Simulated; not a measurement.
Method: DFT PBE, scalar-relativistic, plane waves, PAW. All cells share a 420 eV cutoff and Γ-centred k meshes spaced about 0.3 Å⁻¹ or finer (0.25 for metals, 2π included). Collinear spin where magnetic atoms keep a moment.

All energies are static (0 K, no zero-point motion).

Compare these two cells of NaMnCl3, each relaxed at this level.

A. (ferromagnetic moments up to 4.4 μB)

```
CELL_PARAMETERS angstrom
5.01095 0.00000 0.00000
0.00000 5.01095 0.00000
0.00000 0.00000 5.01095
ATOMIC_POSITIONS crystal
Na 0.50000 0.50000 0.50000
Mn 0.00000 0.00000 0.00000
Cl 0.00000 0.50000 0.00000
Cl 0.00000 0.00000 0.50000
Cl 0.50000 0.00000 0.00000
```

B. (ferromagnetic moments up to 4.2 μB)

```
CELL_PARAMETERS angstrom
4.66181 0.00000 0.00000
0.00000 4.66181 0.00000
0.00000 0.00000 7.82576
ATOMIC_POSITIONS crystal
Na 0.50000 0.50000 0.44135
Mn 0.50000 0.50000 0.82084
Cl 0.50000 0.50000 0.11207
Cl 0.50000 0.00000 0.68556
Cl 0.00000 0.50000 0.68556
```

**Question.** Which would you expect to be lower, and how large is the difference?

**Answer.** A is lower, by 90 meV/atom. A has the cubic perovskite type, space group Pm-3m (No. 221), 25.2 Å³/atom and a gap of 0.97 eV on its mesh; B has space group P4mm (No. 99), 34.0 Å³/atom and a gap of 1.87 eV. Counting Cl atoms around Mn and Na (those within 1.25 times the shortest such distance or 1.15 times the sum of covalent radii; a plus sign parts nearer from farther groups; the shortest distance is added where it is long for a bond), A has Na 12 from 3.5 Å, Mn 6 and B has Na 1+4, Mn 1+4. The denser one is the lower, and pressure would at first widen the difference. In A, Na has 12 Cl at 3.54 Å; Mn is surrounded by 6 Cl at 2.51 Å; Cl has 2 Mn at 2.51 Å, 4 Na at 3.54 Å and 8 Cl at 3.54 Å. In B, Na has 1 Cl at 2.58 Å, 1 Mn at 2.97 Å and 4 Cl at 3.01 Å; Mn has 1 Cl at 2.28 Å, 4 Cl at 2.56 Å and 1 Na at 2.97 Å; Cl on a site of symmetry 4mm is surrounded by 1 Mn at 2.28 Å and 1 Na at 2.58 Å; 1 more site not described. Both come from trial cells of a structure search, whose lowest cell (Pmc2_1, 23.8 Å³/atom) lies 72 meV/atom below the lower of the two. The part of the Crystallography Open Database at hand lists NaMnCl3 in space group No. 148, which no cell shown has.

Kohn–Sham gaps at this level usually fall short of measured ones. No Hubbard U is applied to the 3d shell of Mn. Another magnetic order may lie lower. Cells relaxed within their symmetry can be saddle points. Some structure types and database cells were kept out of the candidates from the start, so a known form may be missing.

Run times: 3 of the runs behind this (PBE cell relaxation; inputs of 5 to 10 atoms) needed 30 s to 6.8 min of wall time each, on one thread of Arm Neoverse V1. Launch command: `dft run input.yaml --threads 1 --pin off --max-ram 2560MiB --backend cpu --events-out ev --progress --plain --runs-dir out`. The hosts were shared with other jobs. The program was a development build.
